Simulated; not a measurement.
A crystal relaxed with r2SCAN has space group I-42m (No. 121) and a = 4.762 Å, c = 9.041 Å.

```tsv
atom	site	x	y	z
Xx	4d	0.5000	0.0000	0.2500
Al	8i	0.2854	0.7146	0.1401
Xx	2b	0.5000	0.5000	0.0000
As	2a	0.0000	0.0000	0.0000
```

r2SCAN gives an indirect gap of 0.97 eV, from X to Γ; the least direct gap is 1.39 eV at Γ. With HSE06 the valence top lies at X and the conduction bottom at Γ, 1.38 eV higher; the smallest vertical gap, at Γ, is 1.82 eV. PBE gives an indirect gap of 0.52 eV, from X to Γ; the least direct gap is 0.92 eV at Γ. Meshes: r2SCAN 8×8×8, HSE06 4×4×4, PBE 8×8×8.

Q: Which element is Xx?
A. N
B. P
C. Sb
D. Bi

A: A. Xx is N: an ordered 8-atom cell of Al₄AsN₃ on the zincblende lattice (I-42m). Around N lie 4 Al at 1.97 Å; around Al lie 3 N at 1.92–1.97 Å and 1 As at 2.30 Å; around N lie 4 Al at 1.92 Å; around As lie 4 Al at 2.30 Å.

All values are calculated for a non-magnetic cell, which may be hypothetical.

The runs are scalar-relativistic, without spin-orbit coupling.

The meshes of the hybrids are coarse, so their gaps aren't converged to the digits shown.

Run times: 6 timed runs behind this (inputs of 8 atoms) needed 14 to 62 s of wall time each (median 45 s), on 2 threads of AMD EPYC 7R13 (Zen 3), plus one NVIDIA H100 GPU for 2 of the runs. The hosts were shared, and the program was a development build.
